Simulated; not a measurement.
A set of 12 reactions (hydrogen abstraction), with CCSD(T)/CBS values in kJ/mol:

```csv
reaction,ΔE
`[CH3][SbH][CH3]` + `F[C](F)F`• → `[CH2][SbH][CH3]`• + `FC(F)F`,-18.8
`C[O][SnH2][OH]` + F• → `C[O][SnH][OH]`• + H–F,-270.6
`[SH][GeH]([SH])[SH]` + `[CH3]`• → `[SH][Ge]([SH])[SH]`• + CH₄,-120.6
`[CH3][SbH][CH3]` + `[OH]`• → `[CH3][Sb][CH3]`• + H₂O,-227.9
`[SH][GeH]([SH])[SH]` + Cl• → `[SH][Ge]([SH])[SH]`• + HCl,-98.9
`[OH][AlH][OH]` + `F[C](F)F`• → `[OH][Al][OH]`• + `FC(F)F`,-100.7
`[F][GeH]([SH])[Cl]` + F• → `[F][Ge]([SH])[Cl]`• + H–F,-227.7
`[CH3][SbH][CH3]` + F• → `[CH3][Sb][CH3]`• + H–F,-294.3
`FC(F)(F)[TeH]` + Cl• → `FC(F)(F)[Te]`• + HCl,-129.6
`[CH3][SbH][CH3]` + H• → `[CH2][SbH][CH3]`• + H₂,-0.5
`FC(F)(F)[TeH]` + `[SiH3]`• → `FC(F)(F)[Te]`• + SiH₄,-86.0
`O[SiH2]F` + `[CH3]`• → `O[SiH]F`• + CH₄,-47.6
```

Calculated with an electronic-structure code (gas phase, PBE0-D4/def2-TZVP geometries, no zero-point term in ΔE). CCSD(T)/CBS is the MP2 limit (def2-TZVPP, def2-QZVPP) plus CCSD(T) − MP2 in def2-TZVPP, frozen cores. This one scheme is used for every species, atoms too. DFT in def2-TZVPP. B3LYP here is the variant with VWN-RPA as its local correlation; programs differ in this. Open shells (•) are unrestricted, without spin–orbit coupling. Spin–orbit coupling would lower the free atoms: a little for Cl, F. def2 core potentials past Kr. For Ge, Sb, Sn, Te outer-core shells are correlated without core-valence functions, so the limit isn't a true one: a few kJ/mol of doubt a bond, and 10 to 20 or more in all where bonds break to atoms. Scalar relativity is left out up to krypton. Each species was taken in one conformer, which may not be the lowest.

(1) Give the mean, mean absolute and largest difference (level minus CCSD(T)/CBS, kJ/mol) for: PBE-D4, r2SCAN-D4, B2PLYP, PBE, B3LYP, HF/def2-TZVPP, MP2/def2-TZVPP, SCS-MP2/def2-TZVPP, CCSD/def2-TZVPP, CCSD(T)/def2-TZVPP, HF/def2-QZVPP, MP2/def2-QZVPP, HF/CBS(def2), MP2/CBS(def2). (An estimate is asked.)

The largest T1 diagnostic in the set is 0.019, for `C[O][SnH][OH]`• (customary mark 0.045).

CCSD(T)/CBS is a level of theory with its own doubt, and the functionals carry their triple-zeta basis error, so these figures describe this set and don't rank the functionals.

## Answers

(1) The calculation gave: 
| level | mean | mean absolute | largest |
| --- | --- | --- | --- |
| PBE-D4 | -13.3 | 18.2 | -37.7 |
| r2SCAN-D4 | -3.5 | 9.3 | -21.3 |
| B2PLYP | -1.9 | 5.1 | -11.2 |
| PBE | -14.2 | 18.7 | -38.9 |
| B3LYP | -5.0 | 9.9 | -20.8 |
| HF/def2-TZVPP | 43.3 | 48.9 | 118.6 |
| MP2/def2-TZVPP | -5.0 | 9.9 | 22.1 |
| SCS-MP2/def2-TZVPP | 2.1 | 5.5 | 11.1 |
| CCSD/def2-TZVPP | 7.7 | 10.2 | 22.8 |
| CCSD(T)/def2-TZVPP | 4.6 | 5.4 | 13.7 |
| HF/def2-QZVPP | 42.5 | 48.2 | 116.5 |
| MP2/def2-QZVPP | -7.9 | 13.0 | -25.0 |
| HF/CBS(def2) | 42.4 | 48.1 | 116.3 |
| MP2/CBS(def2) | -9.6 | 15.0 | -29.4 |

Wall-clock times of runs on species here (2 to 10 atoms): PBE-D4/def2-TZVPP single point (26 runs), 0.1 to 6 s each on 2 to 4 threads; PBE0-D4/def2-TZVPP single point (26 runs), 0.05 to 10 s each on 2 to 4 threads; CCSD(T)/def2-QZVPP single point (11 runs), 0.15 to 44 s each on 2 to 4 threads; CCSD(T)/def2-TZVPP single point (26 runs), 0.1 s to 4.9 min each on 2 to 4 threads, plus one NVIDIA H100 GPU for 4 of the runs; PBE0-D4/def2-TZVP relaxation (26 runs), 0.15 s to 1.8 min each on 2 to 4 threads, plus one NVIDIA H100 GPU for 3 of the runs; PBE0-D4/def2-TZVP vibrational analysis (23 runs), 0.15 s to 1.9 min each on 2 to 4 threads. They ran on various AMD EPYC, Arm Neoverse and Intel Xeon processors (where recorded). Some hosts and some GPUs were shared, and the program was a development build.
